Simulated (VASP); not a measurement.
AlP in VASP 6.6.1, single-point calculation

INCAR

```
IVDW = 11
ENCUT = 520
LASPH = .FALSE.
NELECT = 9
LREAL = .FALSE.
ISIF = 2
NSW = 0
LWAVE = .FALSE.
NBANDS = 11
GGA = PS
EDIFF = 1E-7
LCHARG = .FALSE.
PREC = Accurate
IBRION = -1
ISMEAR = -1
NELM = 120
SIGMA = 0.02
```

KPOINTS

```
KPOINTS created by Atomic Simulation Environment
0
Gamma
6 6 6
0 0 0
```

POSCAR

```
Al P
 1.0000000000000000
    -0.0585000000000000    2.7143999999999999    2.6497999999999999
     2.7568999999999999   -0.0731000000000000    2.6644000000000001
     2.7601000000000000    2.7322000000000002   -0.0764000000000000
 Al  P
   1   1
Cartesian
  2.7402596999999997  0.0497383600000000  2.6213269400000003
  1.4618068799999999  1.3468481999999999  1.2420218800000000
```

The recommended PBE PAW datasets give the neutral cell 8 valence electrons.

Command

```
mpirun -np 1 vasp_std
```

Problem. How does this run end, and what does it give?

Solution. It converged. Results: pressure 35.1 GPa; largest force 1.01 eV/Å.

OSZICAR

```
N       E                     dE             d eps       ncg     rms          rms(c)
DAV:   1     0.210997847757E+02    0.21100E+02   -0.32986E+03  2480   0.595E+02
DAV:   2    -0.338979953386E+01   -0.24490E+02   -0.23634E+02  3168   0.996E+01
DAV:   3    -0.438832325137E+01   -0.99852E+00   -0.99356E+00  3147   0.196E+01
DAV:   4    -0.439689749592E+01   -0.85742E-02   -0.85722E-02  2947   0.217E+00
DAV:   5    -0.439704075233E+01   -0.14326E-03   -0.14325E-03  3198   0.270E-01    0.526E+00
DAV:   6    -0.410489257842E+01    0.29215E+00   -0.12657E+00  2845   0.445E+00    0.303E+00
DAV:   7    -0.406506739618E+01    0.39825E-01   -0.12320E-01  3055   0.169E+00    0.158E+00
DAV:   8    -0.405868850173E+01    0.63789E-02   -0.93112E-03  2848   0.556E-01    0.259E-01
DAV:   9    -0.405850328345E+01    0.18522E-03   -0.98775E-04  2871   0.186E-01    0.720E-02
DAV:  10    -0.405849926300E+01    0.40205E-05   -0.92445E-05  2928   0.531E-02    0.214E-02
DAV:  11    -0.405849704729E+01    0.22157E-05   -0.16390E-05  2953   0.200E-02    0.146E-02
DAV:  12    -0.405849714089E+01   -0.93603E-07   -0.10442E-06  2935   0.654E-03    0.265E-03
DAV:  13    -0.405849702623E+01    0.11466E-06   -0.32407E-07  2710   0.266E-03    0.823E-04
DAV:  14    -0.405849703532E+01   -0.90818E-08   -0.21810E-08  1565   0.884E-04
   1 F= -.43355475E+01 E0= -.43344705E+01  d E =-.215410E-02
```

The cell is charged and sits in a uniform background.

On sound settings PBEsol gives a gap of 0.85 eV on its mesh and a pressure of -0.1 GPa for the intended cell.

Time and hardware: the VASP run behind this (2 atoms in its input) needed 48 s (wall time) on one MPI rank of Intel Xeon Platinum 8488C. The host was shared with other jobs.
